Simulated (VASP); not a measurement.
Crystal: AlP.

```
Al P
1.0
     3.86997    0.00000    0.00000
     0.00000    5.47297    0.00000
     0.00000    0.00000    3.94080
Al P
2 2
Direct
  0.00000 0.00000 0.00000
  0.50000 0.50000 0.50000
  0.00000 0.25000 0.50000
  0.50000 0.75000 0.00000
```

The cell was built by a generator and isn't the measured one.

Base run:

| Property | Result |
| --- | --- |
| Program | VASP 6.6.1 |
| Functional | HSE06 |
| Potentials or basis | VASP PAW PBE potentials, release 64 (Al, P) |
| Cutoff | 520 eV |
| k mesh | 5 × 4 × 5 |
| Occupations | gaussian, width 0.02 eV |
| Spin | no spin polarisation |

Its results: band gap on the k mesh 2.26 eV; pressure -1.7 GPa; largest force 0.135 eV/Å.

Problem. The run is repeated on the same cell with these changes: functional from HSE06 to PBE0. What comes out?

Solution. Band gap on the k mesh 2.92 eV; pressure -1.8 GPa; largest force 0.136 eV/Å.

Caveats: the PAW data sets were made with another functional, which shifts forces and pressure a little.

Wall times with 4 atoms in the input: PBE0 band structure, 8.5 min; HSE06 band structure, 8.8 min. They ran on 4 MPI ranks of AMD EPYC 9R45 (Zen 5). Launch command: `mpirun -np 4 vasp_std > vasp.out`. This isn't a like-for-like benchmark. The hosts were shared, so the times are rough.
